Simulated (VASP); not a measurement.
A run of VASP 6.6.1:

File INCAR:

```
SYSTEM = AlRh
PREC = Accurate
ENCUT = 520
EDIFF = 1E-6
ISMEAR = 1
SIGMA = 0.1
LREAL = .False.
LASPH = .True.
NELM = 80
ALGO = Fast
ISIF = 2
LWAVE = .False.
LCHARG = .True.
LDIPOL = .True.
IDIPOL = 3
DIPOL = 0.5 0.5 0.500
GGA = PS
LVHAR = .True.
LVACPOTAV = .True.
KPAR = 2
```

Contents of KPOINTS:

```
Automatic mesh
0
Gamma
  13 9 1
  0 0 0
```

The input POSCAR:

```
AlRh                                    
1.0
    2.9717100000      0.0000000000      0.0000000000
    0.0000000000      4.2026325400      0.0000000000
    0.0000000000      0.0000000000     28.3039406300
  Rh              Al            
     4     4
Direct
     0.0000000000000000    0.0000000000000000    0.3916152719360175
     0.0000000000000000    0.5000000000000000    0.4640676418241679
     0.0000000000000000    0.0000000000000000    0.5359323581758320
     0.0000000000000000    0.5000000000000000    0.6083847280639822
     0.5000000000000000    0.5000000000000000    0.3869141672693311
     0.5000000000000000    0.0000000000000000    0.4623178283574312
     0.5000000000000000    0.5000000000000000    0.5376821716425689
     0.5000000000000000    0.0000000000000000    0.6130858327306690
```

Potentials or basis: VASP PAW PBE potentials, release 64 (Rh_pv, Al).

The run is started by

```sh
$ cat potpaw_PBE.64/Rh_pv/POTCAR potpaw_PBE.64/Al/POTCAR > POTCAR
$ mpirun -np 2 vasp_std > vasp.out
```

Hardware: 2 MPI ranks on Intel(R) Xeon(R) 6975P-C (Granite Rapids), on a shared host.

Question: How long does it take, and how much memory?

Answer: Wall time 3.5 min on 2 MPI ranks on Intel(R) Xeon(R) 6975P-C (Granite Rapids), on a shared host, peak memory 0.66 GiB a rank. Counts: scf iterations 24, k points 35.
